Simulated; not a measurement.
## Notes on ZnAg

```
CELL_PARAMETERS angstrom
4.37098 0.00000 0.00000
0.00000 4.37098 0.00000
0.00000 0.00000 3.56715
ATOMIC_POSITIONS crystal
Zn 0.00000 0.50000 0.50000
Zn 0.50000 0.00000 0.50000
Ag 0.00000 0.00000 0.00000
Ag 0.50000 0.50000 0.00000
```

Single point with PBE, no spin polarisation. Cutoff 420 eV, PAW datasets, 8×8×9 Γ-centred k mesh, fermi-dirac filling (width 0.1 eV).

- Contacts: Zn–Ag at 2.82 Å: least valence density 0.20 e/Å³ and ELF 0.22 there. Zn–Zn at 3.09 Å: least valence density 0.14 e/Å³ and ELF 0.27 there. Ag–Ag at 3.09 Å: least valence density 0.17 e/Å³ and ELF 0.17 there. Both are smooth PAW fields, read partly inside the augmentation spheres.
- Formation energy: -0.03 eV an atom against the elements' usual phases (free molecules for gases, crystals otherwise, with no correction for O₂ or N₂), too near zero to call. Relaxing would lower it.
- Electronic structure: It is a metal, with about 1.2 states/eV a cell as the mean within 0.25 eV of the Fermi level.
- Stress: The pressure is -4.1 GPa (compression positive), so with the atoms held at these fractions the cell would first shrink.
- Charges: Bader charges in e: Zn +0.27, Ag -0.27. In the mean Zn gives up most and Ag takes most.

Origin: a known structure type with other elements, at an estimated volume, so it need not be a known compound.

Timing: the run behind this (4 atoms in its input) needed 21 s (wall time) on one thread (processor not recorded). The program was a development build.
